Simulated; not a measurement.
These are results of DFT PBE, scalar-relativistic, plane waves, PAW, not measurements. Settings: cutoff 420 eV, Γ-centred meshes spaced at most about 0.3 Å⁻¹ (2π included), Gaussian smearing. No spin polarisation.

Each guess is relaxed in cell and atoms at zero pressure, on a coarse mesh first where it starts far from rest and then on a converged one. The steps can't lower the symmetry of the start, but it can rise. Energies are static (0 K, no zero-point motion).

Two unrelaxed guesses for Sn₂GeSe₃:

A.

```
CELL_PARAMETERS angstrom
4.22684 0.00000 0.00000
-2.11342 3.66055 0.00000
0.00000 0.00000 10.35360
ATOMIC_POSITIONS crystal
Sn 0.66667 0.33333 0.83333
Sn 0.33333 0.66667 0.16667
Ge 0.00000 0.00000 0.50000
Se 0.33333 0.66667 0.66667
Se 0.66667 0.33333 0.33333
Se 0.00000 0.00000 0.00000
```

B.

```
CELL_PARAMETERS angstrom
-2.11342 2.98883 6.34026
2.11342 -2.98883 6.34026
2.11342 2.98883 -6.34026
ATOMIC_POSITIONS crystal
Sn 0.33333 0.33333 0.00000
Sn 0.66667 0.66667 0.00000
Ge 0.00000 0.00000 0.00000
Se 0.83333 0.33333 0.50000
Se 0.50000 0.00000 0.50000
Se 0.16667 0.66667 0.50000
```

**Question.** Which guess leads to the lower structure, and by how much?

**Answer.** A ends lower, by 5 meV/atom. A: P-3m1 at 26.7 Å³/atom → P-3m1 at 26.1 Å³/atom; B: Immm at 26.7 Å³/atom → Immm at 26.1 Å³/atom. Counting Ge or Se atoms around Sn (for each partner element, those within 1.25 times its shortest distance or 1.15 times the sum of covalent radii, where it is the nearest in units of that sum or under 1.3), the end of A and the end of B both have Sn 6. End of A. Conventional cell: a = 4.188 Å, c = 10.298 Å. Around Sn lie 6 Se at 3.01 Å; Ge has 6 Se at 2.88 Å; Se on a site of symmetry 3m has 3 Ge at 2.88 Å and 3 Sn at 3.01 Å; 1 more site not described. End of B. Conventional cell: a = 4.185 Å, b = 5.943 Å, c = 12.614 Å. Around Sn lie 6 Se at 2.98–3.06 Å; Ge is surrounded by 6 Se at 2.87–2.97 Å; around Se on a site of symmetry mm2 lie 2 Ge at 2.87 Å and 4 Sn at 2.98–3.06 Å; 1 more site not described.

Ends held by symmetry can be saddle points.
